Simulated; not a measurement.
CuO under changes of volume

One of the cells (9.643 Å³/atom); the others are scaled copies at fixed shape and fractional positions:

```
Cu O
1.0
     2.83633    0.00000    0.00000
    -1.41816    2.45633    0.00000
     0.00000    0.00000    2.76811
Cu O
1 1
Direct
  0.00000 0.00000 0.00000
  0.66667 0.33333 0.50000
```

Measurements of this composition are mostly on another form, of space group No. 15.

* Program: an electronic-structure code
* Functional: PBE
* Potentials or basis: PseudoDojo standard (PBE files)
* Cutoff: 1252 eV
* Density cutoff: 5007 eV
* k mesh: 11 × 11 × 10
* Occupations: fermi-dirac, width 0.05 eV
* Spin: no spin polarisation

```tsv
volume (Å³/atom)	energy over the lowest point (meV/atom)	pressure (GPa)
9.064	17.22	11.2
9.257	6.60	6.7
9.450	1.04	2.7
9.643	0.00	-0.8
9.836	2.98	-3.9
10.028	9.54	-6.7
10.221	?	?
```

Task: What does the run at 10.221 Å³/atom give?

Result: Energy over the lowest point 19.29 meV/atom; pressure -9.2 GPa.

Worked out: A Birch-Murnaghan fit of order 3 (a polynomial in V^(-2/3)) to the other rows has its minimum at 9.59 Å³/atom with B0 = V·E''(V) = 171 GPa and B' = 4.6 at fixed shape and positions, which overstates the stiffness. It gives 19.34 meV/atom at 10.221 Å³/atom, against the run's 19.29, and -dE/dV = -9.4 GPa, against -9.2.

Energies are extrapolated to zero smearing.

Caveats: an odd number of electrons without spin polarisation forces a metal; a magnetic or distorted state may lie lower; the run has no spin polarisation.

Cost: 7 timed runs behind this (PBE single point; inputs of 2 atoms) needed 7 to 11 s of wall time each (median 9.4 s), on 2 threads of Arm Neoverse V1. Launch command: `dft run input.yaml --threads 2 --pin off --max-ram 5632MiB --backend cpu --events-out ev --progress --plain --runs-dir out`. The hosts were shared, and the program was a development build.
